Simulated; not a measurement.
Free-standing sheet of SrCl₂ (a trial structure of the 1T type), relaxed with PBE+D3(BJ):

```yaml
crystal:
  lattice:
    - [4.40071, 0.00000, 0.00000]
    - [-2.20036, 3.81113, 0.00000]
    - [0.00000, 0.00000, 32.00000]
  periodic: [true, true, false]
  atoms:
    - { symbol: Sr, position: [0.00000, 0.00000, 0.50000] }
    - { symbol: Cl, position: [0.33333, 0.66667, 0.54417] }
    - { symbol: Cl, position: [0.66667, 0.33333, 0.45583] }
```

Level of theory: DFT PBE+D3(BJ), scalar-relativistic, plane waves, PAW. Plane waves to 420 eV, a k mesh through Γ of 6×6×1 on the computed 3-atom cell and Gaussian smearing (0.02 eV); no spin polarisation. No periodic images along c.

```json
{"Band gap on the sampled k points": "5.86 eV", "Least direct gap": "5.96 eV", "Ionisation potential from the Kohn-Sham band edge": "8.01 eV", "Electron affinity from the Kohn-Sham band edge": "2.15 eV"}
```

**Question.** What does r2SCAN give at the same atoms (6×6×1 mesh, 500 eV)?

**Answer.** Band gap on the sampled k points 6.66 eV; least direct gap 6.76 eV; ionisation potential from the Kohn-Sham band edge 8.39 eV; electron affinity from the Kohn-Sham band edge 1.73 eV.

Wall times with 3 atoms in the input: r2SCAN single point, 30 s; PBE+D3(BJ) single point, 37 s. They ran on one thread (processor not recorded). This isn't a like-for-like benchmark. The program was a development build.
